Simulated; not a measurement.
A crystal relaxed with r2SCAN in a PAW code has space group R-3m:H (No. 166) and a = 3.140 Å, c = 15.186 Å.

| atom | site | x | y | z |
| --- | --- | --- | --- | --- |
| Al | 3a | 0.0000 | 0.0000 | 0.0000 |
| Xx | 3b | 0.6667 | 0.3333 | 0.8333 |
| N | 6c | 0.3333 | 0.6667 | 0.9262 |

r2SCAN gives an indirect gap of 1.04 eV, from Γ to F; the least direct gap is 2.60 eV at F. With HSE06 the valence top lies at Γ and the conduction bottom at F, 1.75 eV higher; the smallest vertical gap, at F, is 3.51 eV. The PBE gap is indirect, 0.62 eV (Γ to F), below the direct gap of 2.14 eV at F. Meshes: r2SCAN 10×10×10, HSE06 6×6×6, PBE 10×10×10. r2SCAN's ε∞ is 7.2 along x and y, 7.1 along z.

Problem. Which element is Xx?
A. La
B. Sc
C. Lu
D. Y

Solution. C. Xx is Lu: LuAlN2, ordered on the rocksalt lattice (R-3m) with 4 atoms a cell. Around Al lie 6 N at 2.13 Å; around Lu lie 6 N at 2.30 Å; around N lie 3 Al at 2.13 Å and 3 Lu at 2.30 Å.

Spin-unpolarised throughout. Whether this structure exists isn't addressed.

Spin-orbit coupling is left out.

Run times: 7 timed runs behind this (inputs of 4 atoms) took 5.1 s to 5.2 min of wall time each (median 25 s), on 2 threads (processor not recorded). Among them: PBE band structure, 5.1 s; HSE06 single point, 2.1 min. The times give a sense of scale, and aren't a controlled comparison. The program was a development build.
